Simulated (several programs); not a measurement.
## CrTe₂ (2H monolayer) from semi-empirical methods to plane-wave DFT

CrTe₂ as a 2H monolayer, relaxed with r2SCAN in the unnamed code, was computed with several methods. In-plane lattice: a = 3.486 Å, b = 3.486 Å, γ = 120.0°; thickness between the outer nuclei 3.37 Å. Around Cr lie 6 Te at 2.63 Å; around Te lie 3 Cr at 2.63 Å. The calculation is spin-unpolarised, and the structure need not be a phase that has been made.

```yaml
crystal:
  lattice:
    - [3.48643, 0.00000, 0.00000]
    - [-1.74322, 3.01934, 0.00000]
    - [0.00000, 0.00000, 31.04539]
  atoms:
    - { symbol: Cr, position: [0.33333, 0.66667, 0.28990] }
    - { symbol: Te, position: [0.66667, 0.33333, 0.34418] }
    - { symbol: Te, position: [0.66667, 0.33333, 0.23562] }
```
Periodic in the plane only; c spans the vacuum.

Gaps and times are for a single point on this cell. Times are rough, from shared hosts (AMD EPYC 7R13 Processor; Arm Neoverse V1; NVIDIA H100 80GB HBM3), and each method has its own mesh and cell size. A dagger marks a closed or tiny gap in a crystal that DFT finds insulating: a failure of the method or a wrong SCF state. PM6 (MOPAC), PM7 (MOPAC), GFN1-xTB (tblite), GFN2-xTB (tblite) treat a cluster of cells at its zone centre, which samples few k points: where these miss a band edge, the gap comes out too large for that reason alone. Gaps from k meshes are read at a limited set of points (mesh, symmetry points, PBE's band edges), so each method's own least gap may be somewhat smaller. xTB and the PM methods were fitted mostly to molecules, and can miss a solid's gap by electronvolts. Minimal bases can be far off for gaps. Times of the plane-wave ladder aren't listed, since it ran on unlike processors and cards. The open d shell was run without spin, which may not be the ground state of these methods, hybrids least of all. GLLB-SC's gap includes the derivative discontinuity. d marks a direct gap, i an indirect one (no mark: not told apart).

```json
{"method": "PM7 (MOPAC)", "kind": "semi-empirical", "gap (eV)": "3.62", "atoms computed": "cluster", "processor time": "–"}
{"method": "GFN1-xTB (tblite)", "kind": "tight binding", "gap (eV)": "0.10†", "atoms computed": "cluster", "processor time": "–"}
{"method": "GFN2-xTB (tblite)", "kind": "tight binding", "gap (eV)": "0.03†", "atoms computed": "cluster", "processor time": "–"}
{"method": "light PBE (260 eV and a coarse mesh)", "kind": "light plane-wave", "gap (eV)": "0.51 d", "atoms computed": "3", "processor time": "5.4 s"}
{"method": "PBE/single zeta (GPAW)", "kind": "small basis", "gap (eV)": "0.43 i", "atoms computed": "3", "processor time": "–"}
{"method": "PBE+SOC", "kind": "semilocal", "gap (eV)": "0.45 d", "atoms computed": "3", "processor time": "–"}
{"method": "LDA", "kind": "semilocal", "gap (eV)": "0.51 d", "atoms computed": "3", "processor time": "–"}
{"method": "PBE", "kind": "semilocal", "gap (eV)": "0.52 d", "atoms computed": "3", "processor time": "–"}
{"method": "PM6 (MOPAC)", "kind": "semi-empirical", "gap (eV)": "3.98", "atoms computed": "cluster", "processor time": "–"}
{"method": "PBE0", "kind": "hybrid", "gap (eV)": "1.59 d", "atoms computed": "3", "processor time": "–"}
{"method": "HSE06", "kind": "hybrid", "gap (eV)": "0.92 d", "atoms computed": "3", "processor time": "–"}
{"method": "r2SCAN", "kind": "semilocal", "gap (eV)": "0.56 d", "atoms computed": "3", "processor time": "–"}
{"method": "GLLB-SC (GPAW)", "kind": "model potential", "gap (eV)": "0.70", "atoms computed": "3", "processor time": "–"}
{"method": "r2SCAN0", "kind": "hybrid", "gap (eV)": "1.59 d", "atoms computed": "3", "processor time": "–"}
{"method": "r2SCANh", "kind": "hybrid", "gap (eV)": "0.96 d", "atoms computed": "3", "processor time": "–"}
{"method": "HSE06+SOC", "kind": "hybrid", "gap (eV)": "0.68 d", "atoms computed": "3", "processor time": "–"}
```

Only the rows marked +SOC include spin-orbit coupling.
